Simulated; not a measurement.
TlB:

```xyz
2
Lattice="0.0000 2.9123 2.9123 2.9123 0.0000 2.9123 2.9123 2.9123 0.0000" Properties=species:S:1:pos:R:3 pbc="T T T"
Tl    4.3684    4.3684    4.3684
B     0.0000    0.0000    0.0000
```

The cell was built by a generator and needn't be a form met in nature.

```yaml
Program: an electronic-structure code
Task: relaxation of cell and atoms
Functional: PBE
Potentials_or_basis: built-in PAW
Cutoff: "420 eV (not typed: the program's choice for these potentials)"
k_mesh: 8 × 8 × 8
Occupations: fermi-dirac, width 0.05 eV
Spin: no spin polarisation
```

At the start: volume 24.70 Å³/atom.

Problem. How do energy, volume and symmetry change on relaxing?

Solution. It ends after 7 steps and the volume is 20.62 Å³/atom (-16.5 %); space group F-43m (No. 216, to 0.05 Å).

The path:
```csv
step,energy change (eV),largest force (eV/Å),volume (Å³)
1,0.0000,0.0000,49.40
2,-0.1912,0.0000,42.52
3,-0.1970,0.0000,40.74
4,-0.1979,0.0000,41.28
5,-0.1955,0.0000,41.28
6,-0.1956,0.0000,41.23
7,-0.1955,0.0000,41.23
```

Final structure:
```cif
data_structure
_symmetry_space_group_name_H-M 'P 1'
_symmetry_Int_Tables_number 1
_cell_length_a 3.8778
_cell_length_b 3.8778
_cell_length_c 3.8778
_cell_angle_alpha 60.000
_cell_angle_beta 60.000
_cell_angle_gamma 60.000
_cell_volume 41.23
loop_
_atom_site_label
_atom_site_type_symbol
_atom_site_fract_x
_atom_site_fract_y
_atom_site_fract_z
_atom_site_occupancy
Tl1 Tl 0.75000 0.75000 0.75000 1
B1 B 0.00000 0.00000 0.00000 1
```

Caveat: the volume moved by over 15 %; the plane-wave basis is chosen anew once the cell has moved, so the energies of steps on either side of that aren't comparable.

Run time: the PBE cell relaxation behind this (2 atoms in its input) took 6.5 s of wall time on 2 threads of Arm Neoverse V2, with a peak memory of 0.31 GiB. Launch command: `dft run input.yaml --threads 2 --pin off --max-ram 5632MiB --backend cpu --events-out ev --progress --plain --runs-dir out`. The host was shared, so the time is rough. The program was a development build.
